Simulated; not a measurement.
# Li2HfO3: the cost of one run

Program: an electronic-structure code. Level of theory: DFT PBE, scalar-relativistic, plane waves, PAW. These are calculated values, not measurements.

## 1. The starting structure

The structure is tetragonal, space group P4/mmm (No. 123). The conventional cell has a = 2.729 Å, b = 2.729 Å, c = 9.000 Å, α = 90.00°, β = 90.00°, γ = 90.00°. Li (site symmetry 4mm) is surrounded by 1 Li at 2.04 Å and 4 O at 2.18 Å. Hf (site symmetry 4/mmm) has 8 O at 2.26 Å as nearest neighbours. O (site symmetry 4mm) has 4 Hf at 2.26 Å as nearest neighbours. O (site symmetry 4/mmm) has 8 Li at 2.18 Å as nearest neighbours.

Structure file:

```
CELL_PARAMETERS angstrom
2.72941 0.00000 0.00000
0.00000 2.72941 0.00000
0.00000 0.00000 9.00030
ATOMIC_POSITIONS crystal
Li 0.00000 0.00000 0.38691
Li 0.00000 0.00000 0.61309
Hf 0.00000 0.00000 0.00000
O 0.50000 0.50000 0.13000
O 0.50000 0.50000 0.50000
O 0.50000 0.50000 0.87000
```

The cell was relaxed beforehand at this level, from a database cell with other species swapped in; it is a trial structure. At a tolerance of 0.05 Å it has space group P4/mmm (No. 123); it has 11.17 Å³/atom, an uncorrected energy of -1.90 eV/atom over the elements.

## 2. Bands, states and charges

Input file input.yaml:

```yaml
crystal:
  lattice:
    - [2.7294139744, 0.0, 0.0]
    - [0.0, 2.7294139744, 0.0]
    - [0.0, 0.0, 9.0002953445]
  atoms:
    - { symbol: Li, position: [0.0, 0.0, 0.3869137102] }
    - { symbol: Li, position: [0.0, 0.0, 0.6130862898] }
    - { symbol: Hf, position: [0.0, 0.0, 0.0] }
    - { symbol: O, position: [0.5, 0.5, 0.1299981576] }
    - { symbol: O, position: [0.5, 0.5, 0.5] }
    - { symbol: O, position: [0.5, 0.5, 0.8700018424] }
basis:
  ecutwfc: 420
kpoints:
  mp_grid: { grid: [14, 14, 4] }
  band_path:
    path:
      - [[0.0, 0.0, 0.0], [0.0, 0.5, 0.0], [0.5, 0.5, 0.0], [0.0, 0.0, 0.0], [0.0, 0.0, 0.5], [0.0, 0.5, 0.5], [0.5, 0.5, 0.5], [0.0, 0.0, 0.5]]
      - [[0.0, 0.5, 0.0], [0.0, 0.5, 0.5]]
      - [[0.5, 0.5, 0.0], [0.5, 0.5, 0.5]]
    npoints: 14
hamiltonian:
  xc: pbe
scf:
  occupations: { method: gaussian, width: 0.1 }
  n_extra_bands: 15
output:
  forces: true
  stress: true
  eigenvalues: true
  populations: true
  dos: { projected: true, de: 0.02, nscf_kmesh: { grid: [17, 17, 5] } }
  bader: true
  write_density: true
  write_potential: true
  elf: true
  volumetric_format: npy
```

Started as:

```console
$ dft run input.yaml --threads 1 --pin off --max-ram 2560MiB --backend cpu --events-out ev --progress --plain --runs-dir out
```

**Question.** How long does this run take on 1 thread of Intel Xeon Platinum 8488C (Sapphire Rapids), shared host, and how much memory does it need?

About 53 s, with a peak of 0.59 GiB.
